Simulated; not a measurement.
Level of theory: DFT PBE, scalar-relativistic, plane waves, PAW. Cutoff 420 eV, Γ-centred meshes of about 0.25 Å⁻¹ or finer for metals and 0.3 Å⁻¹ for insulators (2π included), Gaussian smearing. No spin polarisation.

This relaxed Be₂Re₂Ge₃P₂ cell comes from a structure search over trial cells.

```cif
data_structure
_symmetry_space_group_name_H-M 'P-3m1'
_symmetry_Int_Tables_number 164
_cell_length_a 3.3094
_cell_length_b 3.3094
_cell_length_c 13.5057
_cell_angle_alpha 90.000
_cell_angle_beta 90.000
_cell_angle_gamma 120.000
_cell_volume 128.10
loop_
_atom_site_label
_atom_site_type_symbol
_atom_site_symmetry_multiplicity
_atom_site_Wyckoff_symbol
_atom_site_fract_x
_atom_site_fract_y
_atom_site_fract_z
_atom_site_occupancy
Be1 Be 2 d 0.33333 0.66667 0.99923 1
Re1 Re 2 c 0.00000 0.00000 0.11111 1
Ge1 Ge 2 d 0.33333 0.66667 0.24513 1
Ge2 Ge 1 b 0.00000 0.00000 0.50000 1
P1 P 2 d 0.33333 0.66667 0.61923 1
```

Q: Does it survive phonon and random-displacement tests?

A: As far as tested, yes. The phonons at Γ show no imaginary mode. (Phonon run: 12×12×4 k mesh, Gaussian smearing of 0.10 eV.) After random moves of the atoms it relaxes back. Other q points weren't tested. The optical modes at Γ run from 32 to 894 cm⁻¹. Be is surrounded by 3 Be at 1.91 Å and 6 Re at 2.42–2.44 Å; Re is surrounded by 6 Be at 2.42–2.44 Å and 3 Ge at 2.63 Å; Ge on a site of symmetry 3m has 3 Re at 2.63 Å and 3 P at 2.65 Å; P is surrounded by 6 Ge at 2.50–2.65 Å; 1 more site not described.

These runs have no spin–orbit coupling, which can matter for Re. Phonons of metals hang on the k mesh and the smearing.

Wall-clock times, where recorded: PBE cell relaxation (9 atoms), 2.5 min on one thread; PBE phonon run, 7.5 min on 3 threads. They ran on Arm Neoverse V2. Launch command of the longer: `dft run input.yaml --threads 3 --pin off --max-ram 7680MiB --backend cpu --events-out ev --progress --plain --runs-dir out`. Each time covers all that its run computed. The hosts were shared with other jobs. The program was a development build.
